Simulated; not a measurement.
All numbers below come from DFT PBE, scalar-relativistic, plane waves, PAW. All cells share a 420 eV cutoff and Γ-centred k meshes spaced at most about 0.3 Å⁻¹ (about 0.25 or finer for metals, 2π included). No spin polarisation.

These are static total energies at zero pressure.

Two relaxed structures of ZrH4:

1.

```cif
data_structure
_symmetry_space_group_name_H-M 'Pc'
_symmetry_Int_Tables_number 7
_cell_length_a 3.8719
_cell_length_b 5.7492
_cell_length_c 3.6464
_cell_angle_alpha 90.000
_cell_angle_beta 90.109
_cell_angle_gamma 90.000
_cell_volume 81.17
loop_
_atom_site_label
_atom_site_type_symbol
_atom_site_symmetry_multiplicity
_atom_site_Wyckoff_symbol
_atom_site_fract_x
_atom_site_fract_y
_atom_site_fract_z
_atom_site_occupancy
Zr1 Zr 2 a 0.52468 0.27281 0.45321 1
H1 H 2 a 0.47360 0.09193 0.95013 1
H2 H 2 a 0.24758 0.50288 0.69710 1
H3 H 2 a 0.72449 0.40238 0.94820 1
H4 H 2 a 0.02991 0.17651 0.45179 1
```

2.

```cif
data_structure
_symmetry_space_group_name_H-M 'C2'
_symmetry_Int_Tables_number 5
_cell_length_a 5.6409
_cell_length_b 3.5864
_cell_length_c 3.6645
_cell_angle_alpha 90.000
_cell_angle_beta 114.167
_cell_angle_gamma 90.000
_cell_volume 67.64
loop_
_atom_site_label
_atom_site_type_symbol
_atom_site_symmetry_multiplicity
_atom_site_Wyckoff_symbol
_atom_site_fract_x
_atom_site_fract_y
_atom_site_fract_z
_atom_site_occupancy
Zr1 Zr 2 a 0.50000 0.36996 0.00000 1
H1 H 4 c 0.60316 0.82592 0.81363 1
H2 H 4 c 0.69356 0.23910 0.61326 1
```

Task: Which is lower in energy, and by how much?

Result: Cell 1 is lower, by 67 meV/atom. Cell 1 has space group Pc (No. 7), 8.1 Å³/atom and a gap of 0.03 eV on its mesh; cell 2 has space group C2 (No. 5), 6.8 Å³/atom and no gap. Counting H atoms around Zr (those within 1.25 times the shortest such distance or 1.15 times the sum of covalent radii), cell 1 has Zr 10 and cell 2 has Zr 12. The lower one is the more open, so pressure narrows the difference. In cell 1, Zr has 10 H at 1.92–2.13 Å, 2 Zr at 3.19 Å and 4 H at 3.19–3.24 Å; H on its first site is surrounded by 3 H at 2.03–2.11 Å, 3 Zr at 2.10–2.12 Å and 1 H at 2.31 Å; H on its second site is surrounded by 2 H at 1.82 Å, 2 Zr at 1.92 Å and 6 H at 2.13–2.30 Å; 2 more sites not described. In cell 2, around Zr lie 12 H at 1.95–2.22 Å; around H on its first site lie 1 H at 1.82 Å, 2 Zr at 1.95–2.06 Å, 1 H at 1.96 Å, 3 H at 2.11–2.14 Å, 1 Zr at 2.22 Å and 5 H at 2.30–2.44 Å; H on its second site has 1 H at 1.82 Å, 2 H at 1.96–1.99 Å, 3 Zr at 2.11–2.18 Å, 3 H at 2.14–2.18 Å and 3 H at 2.30–2.35 Å. Origin: cell 1, invented, then shaken at random and relaxed again; cell 2, invented. The lowest form computed isn't among them: it has space group Cmc2_1 (No. 36), 7.4 Å³/atom and lies 39 meV/atom below the best shown.

With hydrogen, zero-point motion can shift such differences by 10 meV/atom or more. Cells relaxed within their symmetry can be saddle points. Some types were kept out of the candidates beforehand, so the set may lack a known form.
